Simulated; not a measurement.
# Energy ranking of ZrMoS3 structures

Computed with DFT PBE, scalar-relativistic, plane waves, PAW. Settings: cutoff 420 eV, Γ-centred meshes spaced at most about 0.3 Å⁻¹, and about 0.25 Å⁻¹ or finer for metals (2π included), Gaussian smearing. Spin is collinear in cells that carry moments; the others ran without spin or lost their moments.

Formation energies are uncorrected and refer to the elements' standard structures at the same level.

All energies are static (0 K, no zero-point motion). Larger cells and other orderings weren't all tried, so the list isn't exhaustive. The reference form of S is held partly by dispersion forces, which this level lacks. The magnetic state reached may not be the lowest.

Invented guesses were relaxed alike, and ends that match in structure, energy and magnetic state were merged. ΔE counts from the first row. Coordination counts S atoms around Mo and Zr (those within 1.25 times the shortest such distance or 1.15 times the sum of covalent radii, 1.27 where that leaves under three; a plus sign parts nearer from farther groups; the shortest distance is added where it exceeds 1.18 times the sum of covalent radii). The ends were matched against large subsets of the Crystallography Open Database and the Materials Project, so a missing match doesn't prove that a structure is unreported.

```tsv
#	reached from	type and space group	atoms	Å³/atom	coordination	ΔE (meV/atom)	gap on mesh (eV)	moments	in databases
1	CaTiO3 type (Cmmm)	Cmmm (No. 65)	5	19.4	Zr 2+8, Mo 6	0	0.00	none	no match
2	LaCoO3 type (Pm-3m)	cubic perovskite, Pm-3m (No. 221)	5	19.8	Zr 12, Mo 6	50	0.00	none	no match
3	random cell	cubic perovskite, Pm-3m (No. 221)	5	24.2	Zr 6, Mo 12 from 3.5 Å	167	0.00	parallel, 3.9 μB	no match
```

The lowest: Space group Cmmm (No. 65), orthorhombic, a = 5.189 Å, b = 8.202 Å, c = 4.551 Å. Zr has 2 S at 2.59 Å, 8 S at 3.33 Å and 4 Mo at 3.45 Å; Mo is surrounded by 2 S at 2.28 Å, 4 S at 2.43 Å and 4 Zr at 3.45 Å; around S on a site of symmetry mmm lie 2 Mo at 2.28 Å and 2 Zr at 2.59 Å; around S on a site of symmetry 2/m lie 2 Mo at 2.43 Å and 2 S at 2.59 Å. Its energy over the elements is −0.11 eV/atom. It lies below the elements, which doesn't yet make it stable against other compounds or structures. An observed structure of this formula, if there is one, may be missing.

Space group Cmmm (No. 65). a = 5.189 Å, b = 8.202 Å, c = 4.551 Å, α = 90.00°, β = 90.00°, γ = 90.00°
| atom | site | symmetry | x | y | z |
| --- | --- | --- | --- | --- | --- |
| Zr | 2b | mmm | 0.5000 | 0.0000 | 0.0000 |
| Mo | 2d | mmm | 0.0000 | 0.0000 | 0.5000 |
| S | 2a | mmm | 0.0000 | 0.0000 | 0.0000 |
| S | 4f | ..2/m | 0.2500 | 0.2500 | 0.5000 |

The second: Space group Pm-3m (No. 221), cubic, a = 4.627 Å. Zr has 12 S at 3.27 Å; Mo has 6 S at 2.31 Å; around S lie 2 Mo at 2.31 Å, 4 Zr at 3.27 Å and 8 S at 3.27 Å. Counting S atoms around Mo and Zr, the first has Zr 2+8, Mo 6 and the second has Zr 12, Mo 6. Cells relaxed within their symmetry can be saddle points.

```
Zr Mo S
1.0
     4.62692    0.00000    0.00000
     0.00000    4.62692    0.00000
     0.00000    0.00000    4.62692
Zr Mo S
1 1 3
Direct
  0.00000 0.00000 0.00000
  0.50000 0.50000 0.50000
  0.50000 0.50000 0.00000
  0.00000 0.50000 0.50000
  0.50000 0.00000 0.50000
```

Some candidate types were left out of the draw beforehand, so a known form may be missing.
